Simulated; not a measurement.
Theory: DFT PBE, scalar-relativistic, plane waves, PAW. All cells share a 420 eV cutoff and Γ-centred k meshes spaced at most about 0.3 Å⁻¹ (2π included). No spin polarisation.

All energies are static (0 K, no zero-point motion).

Compare these two cells of Sn4SeS3, each relaxed at this level.

A.

```yaml
crystal:
  lattice:
    - [4.17598, 0.00000, 0.00000]
    - [0.00000, 4.17598, 0.00000]
    - [0.00000, 0.00000, 11.80667]
  atoms:
    - { symbol: Sn, position: [0.00000, 0.00000, 0.00000] }
    - { symbol: Sn, position: [0.50000, 0.50000, 0.24474] }
    - { symbol: Sn, position: [0.00000, 0.00000, 0.50000] }
    - { symbol: Sn, position: [0.50000, 0.50000, 0.75526] }
    - { symbol: Se, position: [0.50000, 0.50000, 0.50000] }
    - { symbol: S, position: [0.00000, 0.00000, 0.75187] }
    - { symbol: S, position: [0.50000, 0.50000, 0.00000] }
    - { symbol: S, position: [0.00000, 0.00000, 0.24813] }
```

B.

```yaml
crystal:
  lattice:
    - [-2.95419, 2.95419, 5.90256]
    - [2.95419, -2.95419, 5.90256]
    - [2.95419, 2.95419, -5.90256]
  atoms:
    - { symbol: Sn, position: [0.74415, 0.74415, 0.00000] }
    - { symbol: Sn, position: [0.25585, 0.25585, 0.00000] }
    - { symbol: Sn, position: [0.50000, 0.00000, 0.50000] }
    - { symbol: Sn, position: [0.00000, 0.50000, 0.50000] }
    - { symbol: Se, position: [0.00000, 0.00000, 0.00000] }
    - { symbol: S, position: [0.50000, 0.50000, 0.00000] }
    - { symbol: S, position: [0.25000, 0.75000, 0.50000] }
    - { symbol: S, position: [0.75000, 0.25000, 0.50000] }
```

Question: Which placement of the atoms is lower in energy, and by how much?

Answer: They are level within the accuracy (1 meV/atom apart, with A the lower in these runs). The two share one framework of sites and differ in which element sits where. A has Se and S ordered on rock salt sites, space group P4/mmm (No. 123), 25.7 Å³/atom and a gap of 0.13 eV on its mesh; B has Se and S ordered on rock salt sites, space group I4/mmm (No. 139), 25.8 Å³/atom and a gap of 0.16 eV. Counting S or Se atoms around Sn (for each partner element, those within 1.25 times its shortest distance or 1.15 times the sum of covalent radii, where it is the nearest in units of that sum or under 1.3; the shortest distance is added where it exceeds 1.18 times the sum of covalent radii; a slash parts the counts of unlike sites), A has Sn 6/6 from 2.9 Å and B has Sn 6. In A, around Sn on a site of symmetry 4/mmm lie 6 S at 2.93–2.95 Å; Se has 6 Sn at 2.95–3.01 Å; S on a site of symmetry 4mm has 6 Sn at 2.93–2.97 Å; 3 more sites not described. In B, Sn on a site of symmetry 4mm is surrounded by 5 S at 2.88–2.95 Å and 1 Se at 3.02 Å; around Se lie 6 Sn at 2.95–3.02 Å; around S on a site of symmetry 4/mmm lie 6 Sn at 2.88–2.95 Å; 2 more sites not described. Both come from invented guesses. Shaken at random and relaxed again, A falls into a cell with space group Cm (No. 8), 28 meV/atom lower, so it is a saddle point or a shallow minimum. The lowest form computed isn't among them: it has space group Pm (No. 6), 26.4 Å³/atom and lies 39 meV/atom below the best shown.

Kohn–Sham gaps at this level usually fall short of measured ones. Cells without such a test can be saddle points.
